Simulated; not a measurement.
Equation of state of aluminium, diamond

Computed with DFT, PBE, plane waves (420 eV) with PAW, scalar-relativistic.

The cell is scaled uniformly from the relaxed one, with fractional coordinates and shape fixed. Energies are extrapolated to zero smearing, pressures are those at the given smearing. Magnetic state: spin not included.

```
V (Å³/atom)  E − E₀ (meV/atom)  P (GPa)
     24.325               57.3     6.27
     25.431               23.4     3.75
     26.537                5.3     1.71
     27.642                0.0     0.04
     28.748                5.0    -1.31
     29.854               18.5    -2.40
     30.960               38.7    -3.28
```

**Question.** Fit a third-order Birch-Murnaghan equation.

**Answer.** V₀ = 27.62 Å³/atom, B₀ = 37 GPa, B₀′ = 4.2.

Time and hardware: 7 timed runs behind this (PBE equation of state; inputs of 2 atoms) took 2.6 to 4.2 s of wall time each (median 3.3 s), on one thread (processor not recorded). The program was a development build.
